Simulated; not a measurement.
**Trial structures of Lu₂ReP: starts and ends**

Level of theory: DFT PBE, scalar-relativistic, plane waves, PAW. All cells share a 420 eV cutoff and Γ-centred k meshes spaced at most about 0.3 Å⁻¹ (about 0.25 or finer for metals, 2π included). No spin polarisation in the final relaxations.

Each guess was relaxed in cell and atoms at zero pressure, within the symmetry of its start. These are static total energies at zero pressure. Coordination counts Lu or Re atoms around P (for each partner element, those within 1.25 times its shortest distance or 1.15 times the sum of covalent radii, where it is the nearest in units of that sum or under 1.3; a plus sign parts groups by distance over the sum of covalent radii).

```csv
guess,made from,start group,V start (Å³/atom),end group,V end (Å³/atom),coordination at the end,gap on mesh (eV),E over the lowest end (meV/atom)
1,random cell,P6/mmm,25.5,P6/mmm,22.9,P 2+6,0,822
2,AlVFe2 type,P4/mmm,18.9,P4/mmm,19.0,P 8+2,0,0
3,random cell,P-6m2,24.3,?,?,?,?,?
4,TiAgHg2 type,P4/mmm,17.0,P4/mmm,19.1,P 8+4,0,95
```

Guess 3 as it starts:

```cif
data_structure
_symmetry_space_group_name_H-M 'P-6m2'
_symmetry_Int_Tables_number 187
_cell_length_a 3.9446
_cell_length_b 3.9446
_cell_length_c 7.2279
_cell_angle_alpha 90.000
_cell_angle_beta 90.000
_cell_angle_gamma 120.000
_cell_volume 97.40
loop_
_atom_site_label
_atom_site_type_symbol
_atom_site_symmetry_multiplicity
_atom_site_Wyckoff_symbol
_atom_site_fract_x
_atom_site_fract_y
_atom_site_fract_z
_atom_site_occupancy
Lu1 Lu 1 b 0.00000 0.00000 0.50000 1
Lu2 Lu 1 c 0.33333 0.66667 0.00000 1
Re1 Re 1 a 0.00000 0.00000 0.00000 1
P1 P 1 e 0.66667 0.33333 0.00000 1
```

Question: Fill in the missing row: what does this guess relax into, and where does it rank?

Answer: It ends in space group P-6m2 (No. 187), with a = 4.703 Å, c = 5.405 Å, 25.9 Å³/atom and no gap. It lies 0.72 eV/atom over the lowest end, above guess 4 and below guess 1. Counting Lu or Re atoms around P, this end has P 3+3 and the lowest (guess 2) has P 8+2.

```cif
data_structure
_symmetry_space_group_name_H-M 'P-6m2'
_symmetry_Int_Tables_number 187
_cell_length_a 4.7035
_cell_length_b 4.7035
_cell_length_c 5.4053
_cell_angle_alpha 90.000
_cell_angle_beta 90.000
_cell_angle_gamma 120.000
_cell_volume 103.56
loop_
_atom_site_label
_atom_site_type_symbol
_atom_site_symmetry_multiplicity
_atom_site_Wyckoff_symbol
_atom_site_fract_x
_atom_site_fract_y
_atom_site_fract_z
_atom_site_occupancy
Lu1 Lu 1 b 0.00000 0.00000 0.50000 1
Lu2 Lu 1 c 0.33333 0.66667 0.00000 1
Re1 Re 1 a 0.00000 0.00000 0.00000 1
P1 P 1 e 0.66667 0.33333 0.00000 1
```

The zero of energy is the elements' standard structures at the same level; no fitted shifts are applied. The references include black phosphorus.

Question: Is the lowest end bound against the elements?

Answer: Yes: its formation energy is −0.43 eV/atom. A negative formation energy is needed for stability but isn't enough: competing phases decide.

These runs have no spin–orbit coupling, which can matter for Re. The reference form of P is held partly by dispersion forces, which this level lacks. Cells relaxed within their symmetry can be saddle points. A lower structure may well exist outside this small set. Some types were kept out of the candidates beforehand, so the set may lack a known form.

Run times: 4 of the runs behind this (PBE cell relaxation; inputs of 4 atoms) took 2.2 to 2.7 min of wall time each, on one thread of Arm Neoverse V2. Launch command: `dft run input.yaml --threads 1 --pin off --max-ram 2560MiB --backend cpu --events-out ev --progress --plain --runs-dir out`. The hosts were shared with other jobs. The program was a development build.
